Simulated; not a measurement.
Method: DFT PBE, scalar-relativistic, plane waves, PAW. All cells share a 420 eV cutoff and Γ-centred k meshes spaced at most about 0.3 Å⁻¹ (about 0.25 or finer for metals, 2π included). No spin polarisation.

All energies are static (0 K, no zero-point motion).

Two forms of Si₄P were relaxed alike.

A.

```
Si P
1.0
    -2.16948    2.16948    4.48840
     2.16948   -2.16948    4.48840
     2.16948    2.16948   -4.48840
Si P
4 1
Direct
  0.75000 0.25000 0.50000
  0.25000 0.75000 0.50000
  0.62683 0.62683 0.00000
  0.37317 0.37317 0.00000
  0.00000 0.00000 0.00000
```

B.

```
Si P
1.0
     0.00000    3.39442   17.02775
     1.30696    0.00000   17.02775
     1.30696    3.39442    0.00000
Si P
8 2
Direct
  0.59990 0.59990 0.40010
  0.84990 0.84990 0.65010
  0.45013 0.45013 0.04987
  0.20013 0.20013 0.79987
  0.04987 0.04987 0.45013
  0.79987 0.79987 0.20013
  0.40010 0.40010 0.59990
  0.65010 0.65010 0.84990
  0.00000 0.00000 0.00000
  0.25000 0.25000 0.25000
```

Task: Which form is favoured at zero pressure, and by what margin per atom?

Result: B is lower, by 292 meV/atom. A has space group I4/mmm (No. 139), 16.9 Å³/atom and no gap on its mesh; B has space group Fddd (No. 70), 15.1 Å³/atom and no gap. Counting Si atoms around P (those within 1.25 times the shortest such distance or 1.15 times the sum of covalent radii, 1.27 where that leaves under three; a plus sign parts nearer from farther groups; the shortest distance is added where it exceeds 1.18 times the sum of covalent radii), A has P 18 from 3.1 Å and B has P 4+4. A holds Si–Si bonds in all directions (shortest 2.28 Å); B holds Si–Si nets (shortest 2.49 Å). The denser one is the lower, and pressure would at first widen the difference. Even the lower one lies +0.26 eV/atom against the reference forms of the elements (uncorrected), so neither is stable at this level. Origin: A, invented; B, invented, then shaken at random and relaxed again. The lowest form computed isn't among them: it has space group C2/m (No. 12), 15.9 Å³/atom and lies 7 meV/atom below the best shown.

Cells relaxed within their symmetry can be saddle points. Some structure types and database cells were kept out of the candidates from the start, so a known form may be missing.
